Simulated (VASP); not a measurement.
# C3OH6 in VASP: notebook

One molecule, C3OH6, is run at these levels: rev-vdW-DF2, LDA, PBEsol, PBE+D3; tasks: single point.

Everything below comes from runs of VASP 6.6.1. Logs are shortened: lines on timing, memory, paths and dates and some standing lists are left out, and cuts for length are marked.

**1. Starting point**

The cell holds a molecule in a box, 10 atoms: a = 14.736 Å, b = 15.236 Å, c = 15.736 Å, α = 90.00°, β = 90.00°, γ = 90.00°.

**2. Single point, rev-vdW-DF2**

File INCAR:

```
AGGAC = 0.0
ALGO = Normal
EDIFF = 1E-6
ENCUT = 400
GGA = MK
ISIF = 2
ISMEAR = 0
ISYM = 0
LASPH = T
LCHARG = F
LREAL = F
LUSE_VDW = T
LWAVE = F
NBANDS = 23
NELM = 60
PARAM1 = 0.1234
PARAM2 = 0.711357
PREC = Accurate
SIGMA = 0.01
ZAB_VDW = -1.8867
```

File KPOINTS:

```
k-points
0
Gamma
  1 1 1
```

File POSCAR:

```
H6C3O                                   
1.0
   14.7357819089      0.0000000000      0.0000000000
    0.0000000000     15.2357819089      0.0000000000
    0.0000000000      0.0000000000     15.7357819089
  C               O               H             
     3     1     6
Selective dynamics
Direct
     0.4932542829999988    0.4430135703999980    0.5451024154000024   F   F   F
     0.5252811783767233    0.4985238678584956    0.4696751405351109   T   T   T
     0.4850533606665612    0.5894220648381328    0.4702754903145103   T   T   T
     0.5262590614278678    0.6565918025601067    0.4532528421004972   T   T   T
     0.5197136958062734    0.3757640570987338    0.5410031287147937   T   T   T
     0.4186910626779892    0.4391108273289845    0.5466580382994126   T   T   T
     0.5159849120055587    0.4714283265174108    0.6057106980980117   T   T   T
     0.5995556512374510    0.5044974343340612    0.4662691730088051   T   T   T
     0.5026318578732494    0.4675719784195256    0.4097133657935995   T   T   T
     0.4112689210347137    0.5924187738328359    0.4881985787743499   T   T   T
```

Potentials or basis: VASP PAW PBE potentials, release 64 (C, O, H).

On the command line:

```
> cat potpaw_PBE.64/C/POTCAR potpaw_PBE.64/O/POTCAR potpaw_PBE.64/H/POTCAR > POTCAR
> mpirun -np 4 vasp_gam > vasp.out
```

OUTCAR:

```text
EDIFF = 1E-6
   ENCUT = 400
   GGA = MK
   ISIF = 2
   ISMEAR = 0
   ISYM = 0
   LASPH = T
   LREAL = F
   NELM = 60
   PREC = Accurate

 ion  position               nearest neighbor table
   1  0.493  0.443  0.545-   5 1.10   7 1.10   6 1.10   2 1.53
   2  0.525  0.499  0.470-   8 1.10   9 1.11   3 1.51   1 1.53
   3  0.485  0.589  0.470-  10 1.12   4 1.22   2 1.51
   4  0.526  0.657  0.453-   3 1.22
   5  0.520  0.376  0.541-   1 1.10
   6  0.419  0.439  0.547-   1 1.10
   7  0.516  0.471  0.606-   1 1.10
   8  0.600  0.504  0.466-   2 1.10
   9  0.503  0.468  0.410-   2 1.11
  10  0.411  0.592  0.488-   3 1.12

IMPORTANT INFORMATION: All symmetrisations will be switched off!
NOSYMM: (Re-)initialisation of all symmetry stuff for point group C_1.

----------------------------------------------------------------------------------------

                                     Primitive cell

  volume of cell :    3532.8586

  direct lattice vectors                    reciprocal lattice vectors
    14.735781909  0.000000000  0.000000000     0.067862025  0.000000000  0.000000000
     0.000000000 15.235781909  0.000000000     0.000000000  0.065634964  0.000000000
     0.000000000  0.000000000 15.735781909     0.000000000  0.000000000  0.063549432

  length of vectors
    14.735781909 15.235781909 15.735781909     0.067862025  0.065634964  0.063549432

  position of ions in fractional coordinates (direct lattice)
     0.493254283  0.443013570  0.545102415
     0.525281178  0.498523868  0.469675141
     0.485053361  0.589422065  0.470275490
     0.526259061  0.656591803  0.453252842
     0.519713696  0.375764057  0.541003129
     0.418691063  0.439110827  0.546658038
     0.515984912  0.471428327  0.605710698
     0.599555651  0.504497434  0.466269173
     0.502631858  0.467571978  0.409713366
     0.411268921  0.592418774  0.488198579

  ion indices of the primitive-cell ions
   primitive index   ion index
                 1           1
                 2           2
                 3           3
                 4           4
                 5           5
                 6           6
                 7           7
                 8           8
                 9           9
                10          10

[... 55 lines left out ...]
   POTIM  = 0.5000    time-step for ionic-motion
   TEBEG  =    0.0;   TEEND  =   0.0 temperature during run
   PSTRESS=    0.0 pullay stress
   NELECT =      24.0000    total number of electrons
   NUPDOWN=      -1.0000    fix difference up-down
   EMIN   =  10.00;   EMAX   =-10.00  energy-range for DOS
   EFERMI =   0.00;   METHOD = LEGACY
   ISMEAR =     0;   SIGMA  =   0.01  broadening in eV -4-tet -1-fermi 0-gaus
   EFERMI_NEDOS =   21; number of points for ismear=-14 and -15
   IALGO  =     38    algorithm
   IMIX   =      4    mixing-type and parameters
     AMIX     =   0.40;   BMIX     =  1.00
     AMIX_MAG =   1.60;   BMIX_MAG =  1.00
  volume/ion in A,a.u.               =     353.29      2384.09
  Fermi-wavevector in a.u.,A,eV,Ry     =   0.310053  0.585916  1.307970  0.096133
  Thomas-Fermi vector in A             =   1.187332
   LORBIT       =      0    0 simple, 1 ext, 2 COOP (PROOUT), +10 PAW based schemes
   GGA     = MK    functional components
   LHFCALC =     F    Hartree Fock is set to
   AEXX    =    0.0000 exact exchange contribution
   IVDW_NL    =     1    kernel type
   BPARAM     = 6.3000
   IVDW    =     0    specifies the selected vdW correction
   LEPSILON=     F    determine dielectric tensor
   LRPA    =     F    only Hartree local field effects (RPA)
 non-spin polarized calculation
 Gauss-broadening in eV      SIGMA  =   0.01
  energy-cutoff  :      400.00
  volume of cell :     3532.86
 maximum number of plane-waves:     32086
   NGX = 49   NGY = 49   NGZ = 51

 number of electron      23.9999999 magnetization

 Free energy of the ion-electron system (eV)
  ---------------------------------------------------
  ext. energy  EPLUGINS =         0.00000000
  ---------------------------------------------------
  free energy    TOTEN  =       -50.44796384 eV

  energy without entropy =      -50.44796384  energy(sigma->0) =      -50.44796384

 E-fermi :  -5.8409     XC(G=0):  -0.6141

 val. band max:       -5.9076084525   @ k =   0.0000   0.0000   0.0000
 cond. band min:      -2.1529990536   @ k =   0.0000   0.0000   0.0000
 fundamental gap:      3.7546093989
 Fermi energy:        -5.8408688034

 k-point     1 :       0.0000    0.0000    0.0000
  band No.  band energies     occupation
      1     -26.1513      2.00000
      2     -19.6371      2.00000
      3     -16.3154      2.00000
      4     -14.1770      2.00000
      5     -11.7763      2.00000
      6     -11.0453      2.00000
[... 16 lines left out ...]
     23       0.7545      0.00000
     24       0.7886      0.00000

------------------------ aborting loop because EDIFF is reached ----------------------------------------

  FORCE on cell =-STRESS in cart. coord.  units (eV):
  Direction    XX          YY          ZZ          XY          YZ          ZX
  --------------------------------------------------------------------------------------
  -------------------------------------------------------------------------------------
  Total       -1.4147849     -1.5995737     -1.4204091      0.0542730      0.0937342      0.0675060
  in kB       -0.6416153     -0.7254184     -0.6441659      0.0246132      0.0425092      0.0306145
  external PRESSURE =      -0.6703999 kB  Pullay stress =       0.0000000 kB

 VOLUME and BASIS-vectors are now :
 -----------------------------------------------------------------------------
  energy-cutoff  :      400.00
  volume of cell :     3532.86
      direct lattice vectors                 reciprocal lattice vectors
    14.735781909  0.000000000  0.000000000     0.067862025  0.000000000  0.000000000
     0.000000000 15.235781909  0.000000000     0.000000000  0.065634964  0.000000000
     0.000000000  0.000000000 15.735781909     0.000000000  0.000000000  0.063549432

 POSITION                                       TOTAL-FORCE (eV/Angst)
 -----------------------------------------------------------------------------------
      7.26849      6.74966      8.57761        -0.000139      0.069667     -0.058469
      7.74043      7.59540      7.39071        -0.020686      0.048951      0.042967
      7.14764      8.98031      7.40015         0.093749      0.062023     -0.005114
      7.75484     10.00369      7.13229        -0.055569     -0.098676      0.032639
      7.65839      5.72506      8.51311         0.019977     -0.028409     -0.012077
      6.16974      6.69020      8.60209        -0.038492     -0.016319      0.017575
      7.60344      7.18258      9.53133         0.026497      0.011420      0.036854
      8.83492      7.68641      7.33711         0.049466     -0.018669      0.014162
      7.40667      7.12382      6.44716        -0.030189     -0.035101     -0.052339
      6.06037      9.02596      7.68219        -0.044614      0.005113     -0.016199
 -----------------------------------------------------------------------------------
    total drift:                                0.000250     -0.000411     -0.000161

  FREE ENERGIE OF THE ION-ELECTRON SYSTEM (eV)
  ---------------------------------------------------
  free  energy   TOTEN  =       -50.4479638378 eV

  energy  without entropy=      -50.4479638378  energy(sigma->0) =      -50.44796384

Total vdW correction in eV:      4.9439753
```

It took 10 min on 4 MPI ranks of Intel Xeon 6975P-C (Granite Rapids), shared host; peak memory 1.8 GiB.

What came out:

```yaml
Free_energy: -50.4480 eV
Largest_force: 0.118 eV/Å
Gap_between_the_frontier_levels: 3.75 eV
```

Forces on the atoms (eV/Å):
```
C    0.000  0.070 -0.058
C   -0.021  0.049  0.043
C    0.094  0.062 -0.005
O   -0.056 -0.099  0.033
H    0.020 -0.028 -0.012
H   -0.038 -0.016  0.018
H    0.026  0.011  0.037
H    0.049 -0.019  0.014
H   -0.030 -0.035 -0.052
H   -0.045  0.005 -0.016
```

Caveat: the cutoff is under 1.25 times the usual one of these potentials, so pressure, stress and relaxed cells hold a basis-set (Pulay) error; the standard files for N, O and F lose accuracy on very short bonds; the PAW data sets were made with another functional, which shifts forces and pressure a little.

**3. Single point, LDA**

File INCAR:

```
ALGO = Normal
EDIFF = 1E-6
ENCUT = 400
ISIF = 2
ISMEAR = 0
ISYM = 0
LASPH = T
LCHARG = F
LREAL = F
LWAVE = F
NBANDS = 23
NELM = 60
PREC = Accurate
SIGMA = 0.01
```

KPOINTS is that of step 2.

POSCAR is that of step 2.

Potentials or basis: VASP PAW LDA potentials, release 64 (C, O, H).

On the command line:

```
> cat potpaw_LDA.64/C/POTCAR potpaw_LDA.64/O/POTCAR potpaw_LDA.64/H/POTCAR > POTCAR
> mpirun -np 4 vasp_gam > vasp.out
```

OUTCAR:

```text
EDIFF = 1E-6
   ENCUT = 400
   ISIF = 2
   ISMEAR = 0
   ISYM = 0
   LASPH = T
   LREAL = F
   NELM = 60
   PREC = Accurate

 ion  position               nearest neighbor table
   1  0.493  0.443  0.545-   5 1.10   7 1.10   6 1.10   2 1.53
   2  0.525  0.499  0.470-   8 1.10   9 1.11   3 1.51   1 1.53
   3  0.485  0.589  0.470-  10 1.12   4 1.22   2 1.51
   4  0.526  0.657  0.453-   3 1.22
   5  0.520  0.376  0.541-   1 1.10
   6  0.419  0.439  0.547-   1 1.10
   7  0.516  0.471  0.606-   1 1.10
[... 183 lines left out ...]
  in kB       -0.6461309     -1.3536062     -0.7537115     -0.0403684      0.2713832      0.1233506
  external PRESSURE =      -0.9178162 kB  Pullay stress =       0.0000000 kB

 VOLUME and BASIS-vectors are now :
 -----------------------------------------------------------------------------
  energy-cutoff  :      400.00
  volume of cell :     3532.86
      direct lattice vectors                 reciprocal lattice vectors
    14.735781909  0.000000000  0.000000000     0.067862025  0.000000000  0.000000000
     0.000000000 15.235781909  0.000000000     0.000000000  0.065634964  0.000000000
     0.000000000  0.000000000 15.735781909     0.000000000  0.000000000  0.063549432

 POSITION                                       TOTAL-FORCE (eV/Angst)
 -----------------------------------------------------------------------------------
      7.26849      6.74966      8.57761         0.134497      0.376861     -0.436952
      7.74043      7.59540      7.39071        -0.346286      0.246471      0.431845
      7.14764      8.98031      7.40015         0.659427      0.125114     -0.159418
      7.75484     10.00369      7.13229        -0.371520     -0.679398      0.172635
      7.65839      5.72506      8.51311         0.026642     -0.062533     -0.016464
      6.16974      6.69020      8.60209        -0.086397     -0.006860      0.015503
      7.60344      7.18258      9.53133         0.033737      0.024046      0.059925
      8.83492      7.68641      7.33711         0.097159      0.018457     -0.004379
      7.40667      7.12382      6.44716        -0.043751     -0.030388     -0.080425
      6.06037      9.02596      7.68219        -0.103508     -0.011770      0.017730
 -----------------------------------------------------------------------------------
    total drift:                                0.000305      0.000080     -0.000493

  FREE ENERGIE OF THE ION-ELECTRON SYSTEM (eV)
  ---------------------------------------------------
  free  energy   TOTEN  =       -58.5692555915 eV

  energy  without entropy=      -58.5692555915  energy(sigma->0) =      -58.56925559
```

OSZICAR:

```text
N       E                     dE             d eps       ncg     rms          rms(c)
DAV:   1     0.152523366262E+03    0.15252E+03   -0.55648E+03    64   0.437E+02
DAV:   2     0.871249162512E+01   -0.14381E+03   -0.13848E+03    80   0.105E+02
DAV:   3    -0.563561679198E+02   -0.65069E+02   -0.64488E+02    72   0.673E+01
[... 19 lines left out ...]
DAV:  23    -0.585692483100E+02   -0.11747E-04   -0.28953E-07    48   0.246E-03    0.454E-04
DAV:  24    -0.585692514507E+02   -0.31408E-05   -0.50942E-08    56   0.116E-03    0.284E-04
DAV:  25    -0.585692539510E+02   -0.25003E-05   -0.53065E-08    48   0.991E-04    0.135E-04
DAV:  26    -0.585692549709E+02   -0.10199E-05   -0.97653E-09    48   0.530E-04    0.594E-05
DAV:  27    -0.585692555915E+02   -0.62056E-06   -0.54939E-09    56   0.347E-04
   1 F= -.58569256E+02 E0= -.58569256E+02  d E =-.904418E-15
```

It took 34 s on 4 MPI ranks of Intel Xeon 6975P-C (Granite Rapids), shared host; peak memory 0.46 GiB.

What came out:

| Quantity | Value |
| --- | --- |
| Free energy | -58.5693 eV |
| Largest force | 0.793 eV/Å |
| Gap between the frontier levels | 3.62 eV |

Forces in eV/Å, atoms in the order of the input:
```
C    0.134  0.377 -0.437
C   -0.346  0.246  0.432
C    0.659  0.125 -0.159
O   -0.372 -0.679  0.173
H    0.027 -0.063 -0.016
H   -0.086 -0.007  0.016
H    0.034  0.024  0.060
H    0.097  0.018 -0.004
H   -0.044 -0.030 -0.080
H   -0.104 -0.012  0.018
```

Levels at points of the mesh, in eV from the valence-band top:
```csv
k point,band 10,band 11,band 12,band 13,band 14,band 15
"(0.00, 0.00, 0.00)",-3.17,-2.64,0.00,3.62,5.39,5.95
```

Caveat: the cutoff is under 1.25 times the usual one of these potentials, so pressure, stress and relaxed cells hold a basis-set (Pulay) error; the standard files for N, O and F lose accuracy on very short bonds.

[end of part 1 of 2]
